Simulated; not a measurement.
A trial structure of B5C was built thus: random cell by space group and Wyckoff sites (P-6, No. 174). The dimensions are guesses.

```
B C
1.0
     3.45667    0.00000    0.00000
    -1.72833    2.99356    0.00000
     0.00000    0.00000    5.38251
B C
5 1
Direct
  0.00000 0.00000 0.50000
  0.34842 0.37710 0.50000
  0.62290 0.97131 0.50000
  0.02869 0.65158 0.50000
  0.33333 0.66667 0.00000
  0.66667 0.33333 0.50000
```

Method: DFT PBE, scalar-relativistic, plane waves, PAW. Cutoff 420 eV, Gaussian smearing, Γ-centred meshes. Cell and atoms relax first on a coarse mesh and then on a finer one. In between, the cell is made exact in the group found at 0.06 Å. In metals the finer mesh still leaves noise of several meV/atom or more. The steps can't lower the symmetry of their start. No spin polarisation in the relaxation; trial moments died out in a coarse test.

A guess keeps its type if space group and coordination stay and the shape of the cell changes little (axis ratios within about 15 %, angles within 6°); the volume may change.

Task: Will the relaxed cell still be of the starting type?

Result: It doesn't keep its type. The symmetry stays P-6 (No. 174). The volume per atom shrinks by 14.1 %, from 9.3 to 8.0 Å³. The shortest distance goes from 1.18 Å (B–C) to 1.57 Å (B–C). The ratio c/a of the conventional cell changes by a factor of 0.42. Counting neighbours within 15 % of an atom's shortest distance, the start has B 2/3/6, C 3 and the end B 2/3/6, C 3. In detail, at the end B on a site of symmetry -6 has 3 B at 1.72 Å; B on a site of symmetry m is surrounded by 1 C at 1.57 Å, 1 B at 1.72 Å, 2 B at 1.84 Å and 2 B at 2.01 Å; C is surrounded by 3 B at 1.57 Å; 1 more site not described.

Space group P-6 (No. 174). a = 4.396 Å, b = 4.396 Å, c = 2.859 Å, α = 90.00°, β = 90.00°, γ = 120.00°
```tsv
atom	site	symmetry	x	y	z
B	1b	-6..	0.0000	0.0000	0.5000
B	3k	m..	0.3598	0.4176	0.5000
B	1c	-6..	0.3333	0.6667	0.0000
C	1f	-6..	0.6667	0.3333	0.5000
```

The last run used a 12×12×14 mesh (in the run's order of axes) for its 6-atom cell and Gaussian smearing of 0.10 eV. A structure relaxed within its symmetry needn't be a true minimum. Another cell of B5C relaxed alike, in Immm, lies 0.37 eV/atom lower, so this cell isn't the stable form at this level.

In counts of neighbours, a slash parts the counts of unlike sites.

Wall-clock times with 6 atoms in the input, where recorded: PBE single point (3 runs), 4.5 to 22 s each; PBE cell relaxation (4 runs), 23 s to 3.8 min each. They ran on one thread of Intel Xeon at 2.5 GHz (Skylake/Cascade Lake). Launch command: `dft run input.yaml --threads 1 --pin off --max-ram 2560MiB --backend cpu --events-out ev --progress --plain --runs-dir out`. This isn't a like-for-like benchmark. The hosts were shared, and the program was a development build.
